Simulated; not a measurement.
Method: DFT PBE, scalar-relativistic, plane waves, PAW. All cells share a 420 eV cutoff and Γ-centred k meshes spaced at most about 0.3 Å⁻¹ (about 0.25 or finer for metals, 2π included). No spin polarisation.

Temperature and zero-point effects are left out.

Problem. Order these relaxed structures of W₂Cl₃ by energy, lowest first, with the energy over the lowest of them.
A.

```
W Cl
1.0
     6.94080    0.00000    0.00000
    -3.47040    6.01091    0.00000
     0.00000    0.00000    7.36255
W Cl
4 6
Cartesian
  4.8352 1.2157 0.0000
  3.4704 3.5796 0.0000
  2.1056 1.2157 0.0000
  0.0000 0.0000 0.0000
  1.7498 2.9970 5.7316
  3.4704 0.0169 5.7316
  5.1910 2.9970 5.7316
  1.7498 2.9970 1.6310
  3.4704 0.0169 1.6310
  5.1910 2.9970 1.6310
```

B.

```
W Cl
1.0
     3.14068    0.00000    0.00000
    -1.57034    2.71991    0.00000
     0.00000    0.00000   11.73420
W Cl
2 3
Direct
  0.33333 0.66667 0.58159
  0.66667 0.33333 0.41841
  0.66667 0.33333 0.73226
  0.33333 0.66667 0.26774
  0.00000 0.00000 0.00000
```

C.

```
W Cl
1.0
     3.06418    0.00000    0.00000
    -1.53209    2.65366    0.00000
     0.00000    0.00000   24.52425
W Cl
4 6
Direct
  0.66667 0.33333 0.65594
  0.66667 0.33333 0.84406
  0.33333 0.66667 0.34406
  0.33333 0.66667 0.15594
  0.33333 0.66667 0.91426
  0.66667 0.33333 0.41426
  0.66667 0.33333 0.75000
  0.33333 0.66667 0.58574
  0.66667 0.33333 0.08574
  0.33333 0.66667 0.25000
```

Solution. B (0 meV/atom), A (235 meV/atom), C (291 meV/atom). Forms: B P-3m1; A P-6m2; C P6_3/mmc. Counting Cl atoms around W (those within 1.25 times the shortest such distance or 1.15 times the sum of covalent radii; the shortest distance is added where it is long for a bond; a slash parts the counts of unlike sites): B has W 3; A has W 4/12 from 3.8 Å; C has W 4. All come from invented guesses.

No dispersion correction is applied, so the spacing and binding between layers, chains or molecules are poorly described (P-3m1, P-6m2, P6_3/mmc), and this can change margins and order among such cells. Spin–orbit coupling, which can matter for W, is left out. In P-3m1 an odd number of electrons in the primitive cell allows no gap without spin; a larger cell or a magnetic state could open one. A magnetic state wasn't ruled out in cells without spin, among them P-3m1. Cells relaxed within their symmetry can be saddle points. Some candidate types were left out of the draw beforehand, so a known form may be missing.
